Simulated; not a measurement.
Trial structure of Ga₂AsN, not yet relaxed:

```yaml
crystal:
  lattice:
    - [3.69344, 0.00000, 0.00000]
    - [0.00000, 3.69344, 0.00000]
    - [0.00000, 0.00000, 5.22331]
  atoms:
    - { symbol: Ga, position: [0.00000, 0.00000, 0.50000] }
    - { symbol: Ga, position: [0.50000, 0.50000, 0.00000] }
    - { symbol: As, position: [0.00000, 0.00000, 0.00000] }
    - { symbol: N, position: [0.50000, 0.50000, 0.50000] }
```

Level of theory: DFT PBE, scalar-relativistic, plane waves, PAW. Cutoff 420 eV; k points 6×6×4 on the computed 4-atom cell (Γ-centred); Gaussian smearing, width 0.10 eV; no spin polarisation.

Energies over the elements count from the elements' standard structures at the same level (N₂ as a molecule), with no fitted energy shifts.

**Question.** What does a single point on this coarse mesh give?

**Answer.** The pressure is -10.3 GPa (the mean over three directions, positive in compression), the largest force is 0.00 eV/Å (symmetry fixes the atoms), and the energy is +0.63 eV/atom against the elements. The shortest distance is 2.61 Å.

**Question.** How much does it gain on relaxing, and where does it end?

**Answer.** Relaxing gains under 0.1 eV/atom (the start's value is from the coarse mesh, so the gain is rough) in 10 ionic steps and ends at +0.54 eV/atom on the finer mesh. The symmetry stays P4/mmm (No. 123). The volume per atom shrinks by 14.8 %, from 17.8 to 15.2 Å³. The shortest distance goes from 2.61 Å (Ga–As and Ga–N) to 2.46 Å (Ga–As and Ga–N). Conventional cell: a = 3.513 Å, c = 4.921 Å. Ga on its first site has 2 As at 2.46 Å and 4 N at 2.48 Å; around As lie 6 Ga at 2.46–2.48 Å; N is surrounded by 6 Ga at 2.46–2.48 Å; 1 more site not described.

The last run used a 14×14×10 mesh (in the run's order of axes) for its 4-atom cell and Gaussian smearing of 0.10 eV. The reference form of As is held partly by dispersion forces, which this level lacks. The relaxation can't lower the symmetry of the start. A structure relaxed within its symmetry needn't be a true minimum. Another cell of Ga2AsN relaxed alike, in P-4m2, lies 0.62 eV/atom lower, so this cell isn't the stable form at this level.

Wall times with 4 atoms in the input, where recorded: PBE single point, 1.9 s; PBE cell relaxation (3 runs), 10 to 49 s each. They ran on one thread of Intel Xeon 6975P-C (Granite Rapids). Launch command: `dft run input.yaml --threads 1 --pin off --max-ram 2560MiB --backend cpu --events-out ev --progress --plain --runs-dir out`. The times give a sense of scale, and aren't a controlled comparison. The hosts were shared, and the program was a development build.
